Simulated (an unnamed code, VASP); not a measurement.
## Ta: VASP beside the unnamed code

```xyz
2
Lattice="0.0000 2.7643 2.7643 2.7643 0.0000 2.7643 2.7643 2.7643 0.0000" Properties=species:S:1:pos:R:3 pbc="T T T"
Ta    2.7643    2.7643    2.7643
Ta    4.1464    4.1464    4.1464
```

Alike in both runs: task relaxation of cell and atoms; functional PBEsol; k mesh 6 × 6 × 6; occupations gaussian, width 0.1 eV; no spin polarisation.

|  | VASP | unnamed code |
| --- | --- | --- |
| version | VASP 6.6.1 | unnamed code |
| potentials or method | VASP PAW PBE potentials, release 64 (Ta_pv) | scalar-relativistic, plane waves, PAW |
| plane-wave cutoff (eV) | 600 | 420 |
| valence electrons in the cell | 22 | 26 |

|  | VASP | unnamed code | unnamed code less VASP |
| --- | --- | --- | --- |
| gap on the k mesh at the Fermi level, each at its own relaxed structure (eV) | none | none | - |
| relaxed volume (Å³/atom) | 27.11 | 26.92 | -0.191 |
| relaxed cell length with the largest relative difference (Å) | 4.248 | 4.238 | -0.0100 |
| energy change over the relaxation (meV/atom) | -450 | -434 | +15.7 |

A gap of «none» marks a metal or a gap that the smearing closes. The two sets of potentials don't hold the same shells in valence.

Caveats: the volume moved by over 15 % (VASP); the PAW data sets were made with another functional, which shifts forces and pressure a little (VASP). Spin-orbit coupling is left out, which matters for the levels of Ta.
